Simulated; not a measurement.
Charge transition levels of Sb started on a N site in rocksalt YN

Supercell of 64 atoms (a = 9.713 Å, b = 9.713 Å, c = 9.713 Å, α = 90.00°, β = 90.00°, γ = 90.00°), the single k point (¼, ¼, ¼) without its symmetry partners, the program with PAW and plane waves, without spin–orbit coupling. Each charge state was relaxed with PBEsol; other functionals are single points on PBEsol atoms; where several starts ran, each row takes the lowest. The valence top and gap of the host come from its small cell on a dense mesh, with the band extrema sought between the mesh points, lined up by the mean potential. Energies hold the monopole and alignment terms (assumed dielectric constant 20) and put the Fermi level at the host's valence top.

PBEsol (host gap 0.07 eV):

```tsv
charge	energy less that of q = +1 (eV)	moment (μB)	nearest atoms to the placed atom or the middle of the vacant sites (Å)
+1*	0.000	1.0	Y 2.67, Y 2.67, Y 2.67, Y 2.67, Y 2.67, Y 2.67
0*	0.159	0 (no spin)	Y 2.66, Y 2.66, Y 2.66, Y 2.66, Y 2.66, Y 2.66
−1*	1.502	0.2	Y 2.66, Y 2.66, Y 2.66, Y 2.66, Y 2.66, Y 2.66
```

Question: Where do the PBEsol transition levels lie? A level (q/q′) is [E(q′) − E(q)]/(q − q′).

Answer: Among the charges computed, from the valence top: (+1/0) at 0.16 eV (with a starred state), above the gap; (0/−1) at 1.34 eV (with a starred state), above the gap.

Question: With a host gap of 1.05 eV, estimate where HSE06 puts the levels of the charges +1, 0.

Answer: Among the charges computed, from the valence top: (+1/0) at 0.55 eV.

HSE06 (host gap 1.05 eV):

```
charge  energy less that of q = +1 (eV)  moment (μB)  nearest atoms to the placed atom or the middle of the vacant sites (Å)
    +1                            0.000          1.0                          Y 2.67, Y 2.67, Y 2.67, Y 2.67, Y 2.67, Y 2.67
     0                            0.546  0 (no spin)                          Y 2.66, Y 2.66, Y 2.66, Y 2.66, Y 2.66, Y 2.66
```

Question: By HSE06 the formation energies against the elements at the valence top are 6.87 eV (q = +1), 7.41 eV (q = 0). Which of these states is stable with the Fermi level 0.79 eV above the valence top?

Answer: E(q) + q·E_F gives 7.66 eV (q = +1), 7.41 eV (q = 0), so q = 0 (charges beyond the list could lie lower).

* the charge sits partly or wholly in a band of the host, so this cell can't place a level with this state, and a match or miss with it says little.

A level within a few tenths of an eV of an edge may be shallow, or near the edge only because that functional's gap is too small. A cell of this size at one k point can't place a shallow carrier.

Semilocal functionals tend to spread a hole or an electron that a hybrid traps, and a hybrid on PBEsol atoms lacks the distortion that traps it.

PBEsol closes or nearly closes the host's gap, so its charge states and levels have no sound basis.

By PBEsol the host's top filled band at this k point lies 0.52 eV below the valence top and its lowest empty band 0.96 eV above the conduction edge. A charge in those bands shifts the levels by as much, and the point-charge term doesn't apply to it.

A level outside the gap means that one of its two charge states isn't stable for a Fermi level in the gap, in this cell.

With HSE06, Sb on the N site has a donor level near mid-gap, at 0.55 eV. Of the two charge states computed with this functional, the positive one is favoured below that level and the neutral one above it. Sb and N share a group, so neutral Sb can take the place of nitride as a formal Sb³⁻ ion without supplying a carrier. Its 5p electrons are, however, bound less tightly than N 2p, which probably lifts a filled Sb-derived state out of the nitride valence band. The substituent would then act as a deep hole trap rather than a source of free electrons, and the moment of the positive state fits one unpaired electron left after ionisation.

The formation energies of 6.87 and 7.41 eV suggest very low equilibrium solubility on this site under the chosen elemental references. Large Sb fits poorly in the space left by N, and strong Y–N bonding is lost. Whether Sb would rather replace Y, where it could act as a cation, remains open.

Wall time of the runs, where recorded: PBEsol single point (5 runs, 2 to 64 atoms), 1.5 to 24 s each on 7 to 8 threads, plus one NVIDIA GB300 GPU for 2 of the runs; PBEsol relaxation (3 runs, 64 atoms), 4.9 to 18 s each on one NVIDIA GB200 or GB300 GPU, with 8 threads; HSE06 single point (7 runs, 2 to 64 atoms), 7 s to 6.4 min each on 7 to 8 threads, plus one NVIDIA GB200 or GB300 GPU for 4 of the runs. They ran on 7 to 8 threads of Arm Neoverse V2 (where recorded), plus one NVIDIA GB200 or GB300 GPU for 9 of the runs. This isn't a like-for-like benchmark. Some machines were shared, so the times are rough. The program was a development build.
